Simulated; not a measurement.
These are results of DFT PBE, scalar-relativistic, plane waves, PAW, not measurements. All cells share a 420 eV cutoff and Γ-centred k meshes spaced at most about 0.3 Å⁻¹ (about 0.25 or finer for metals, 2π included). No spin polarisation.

Temperature and zero-point effects are left out.

Compare these two cells of Sc3S, each relaxed at this level.

A.

```xyz
4
Lattice="-2.0251 2.0251 4.9049 2.0251 -2.0251 4.9049 2.0251 2.0251 -4.9049" Properties=species:S:1:pos:R:3 pbc="T T T"
Sc    0.0000    0.0000    4.9049
Sc    2.0251    0.0000    2.4525
Sc    0.0000    2.0251    2.4525
S     0.0000    0.0000    0.0000
```

B.

```xyz
8
Lattice="6.1002 0.0000 0.0000 -3.0501 5.2829 0.0000 0.0000 0.0000 4.7358" Properties=species:S:1:pos:R:3 pbc="T T T"
Sc    3.0501    3.4626    1.1839
Sc   -1.4736    4.3727    3.5518
Sc    1.5765    0.9102    1.1839
Sc    0.0000    1.8203    3.5518
Sc    4.5237    0.9102    1.1839
Sc    1.4736    4.3727    3.5518
S     0.0000    3.5219    1.1839
S     3.0501    1.7610    3.5518
```

Question: Which is lower in energy, and by how much?

Answer: A is lower, by 59 meV/atom. A has space group I4/mmm (No. 139), 20.1 Å³/atom and no gap on its mesh; B has space group P6_3/mmc (No. 194), 19.1 Å³/atom and no gap. Counting Sc atoms around S (those within 1.25 times the shortest such distance or 1.15 times the sum of covalent radii; a plus sign parts nearer from farther groups), A has S 4+8 and B has S 12. The lower one is the more open, so pressure narrows the difference. In A, around Sc on a site of symmetry 4/mmm lie 4 S at 2.86 Å and 8 Sc at 3.18 Å; Sc on a site of symmetry -4m2 is surrounded by 4 Sc at 2.86 Å, 4 S at 3.18 Å and 4 Sc at 3.18 Å; S is surrounded by 4 Sc at 2.86 Å and 8 Sc at 3.18 Å. In B, Sc is surrounded by 4 S at 2.92–3.05 Å and 8 Sc at 2.95–3.15 Å; around S lie 12 Sc at 2.92–3.05 Å. Both come from invented guesses. The lowest form computed isn't among them: it has space group P-3m1 (No. 164), 22.0 Å³/atom and lies 0.51 eV/atom below the best shown.

In I4/mmm an odd number of electrons in the primitive cell allows no gap without spin; a larger cell or a magnetic state could open one. A magnetic state wasn't ruled out in cells without spin, among them I4/mmm. Cells relaxed within their symmetry can be saddle points. Some structure types and database cells were kept out of the candidates from the start, so a known form may be missing.
